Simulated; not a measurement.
Level of theory: DFT PBE, scalar-relativistic, plane waves, PAW. Cutoff 420 eV, Γ-centred meshes of about 0.25 Å⁻¹ or finer for metals and 0.3 Å⁻¹ for insulators (2π included), Gaussian smearing. No spin polarisation.

These are static total energies at zero pressure.

Two relaxed structures of Li4ZrN2:

A.

```xyz
7
Lattice="5.6826 -1.8079 0.0000 5.6826 1.8079 0.0000 -1.9439 0.0000 4.6327" Properties=species:S:1:pos:R:3 pbc="T T T"
Li    8.1752    0.0000    4.0701
Li    9.9989    0.0000    2.3830
Li    5.7729    0.0000    0.5647
Li    5.6373    0.0000    3.5260
Zr    1.9772    0.0000    1.3777
N    -1.0642    0.0000    4.3400
N     7.1878    0.0000    2.2694
```

B.

```xyz
7
Lattice="3.3087 0.0000 0.0000 -1.6543 2.8654 0.0000 0.0000 0.0000 9.0425" Properties=species:S:1:pos:R:3 pbc="T T T"
Li    1.6543    0.9551    1.9871
Li    0.0000    1.9103    3.5003
Li    0.0000    1.9103    7.0555
Li    1.6543    0.9551    5.5422
Zr    0.0000    0.0000    0.0000
N     0.0000    1.9103    1.2441
N     1.6543    0.9551    7.7985
```

**Question.** Which would you expect to be lower, and how large is the difference?

**Answer.** B is lower, by 83 meV/atom. A has space group Cm (No. 8), 13.6 Å³/atom and a gap of 0.19 eV on its mesh; B has space group P-3m1 (No. 164), 12.2 Å³/atom and no gap. Counting Li or Zr atoms around N (for each partner element, those within 1.25 times its shortest distance or 1.15 times the sum of covalent radii, where it is the nearest in units of that sum or under 1.3; a plus sign parts groups by distance over the sum of covalent radii; a slash parts the counts of unlike sites), A has N 2+3/1+6 and B has N 7. The denser one is the lower, and pressure would at first widen the difference. In A, Li on its first site is surrounded by 2 N at 2.05–2.14 Å, 4 Li at 2.48–2.60 Å, 1 Li at 2.95 Å and 2 Zr at 3.28 Å; Zr has 3 N at 2.00–2.07 Å, 2 Li at 2.74 Å, 6 Li at 3.07–3.28 Å, 6 Li at 3.46–3.76 Å and 2 Zr at 3.62 Å; N on its first site is surrounded by 1 Li at 1.98 Å, 1 Zr at 2.00 Å and 5 Li at 2.14–2.23 Å; 4 more sites not described. In B, Li on its first site has 3 N at 2.05 Å, 3 Li at 2.44 Å and 3 Zr at 2.76 Å; Zr has 6 N at 2.28 Å, 6 Li at 2.76 Å and 6 Zr at 3.31 Å; N has 3 Li at 2.05 Å, 1 Li at 2.26 Å and 3 Zr at 2.28 Å; 1 more site not described. Both come from trial cells of a structure search.

Kohn–Sham gaps at this level usually fall short of measured ones. Trial moments fell under 0.15 μB along the way in P-3m1; another start might hold them. Small gaps are read on the mesh alone, and bands can cross between its points. With atoms moved at random, A and B came back.

Wall times, where recorded: PBE single point (7 atoms), 2.9 s on one thread; PBE cell relaxation (2 runs, 7 atoms), 29 to 64 s each on one thread; PBE phonon run, 2.9 min on 3 threads. They ran on AMD EPYC 9R45 (Zen 5). Launch command of the longest: `dft run input.yaml --threads 3 --pin off --max-ram 7680MiB --backend cpu --events-out ev --progress --plain --runs-dir out`. Each time covers all that its run computed. The hosts were shared, and the program was a development build.
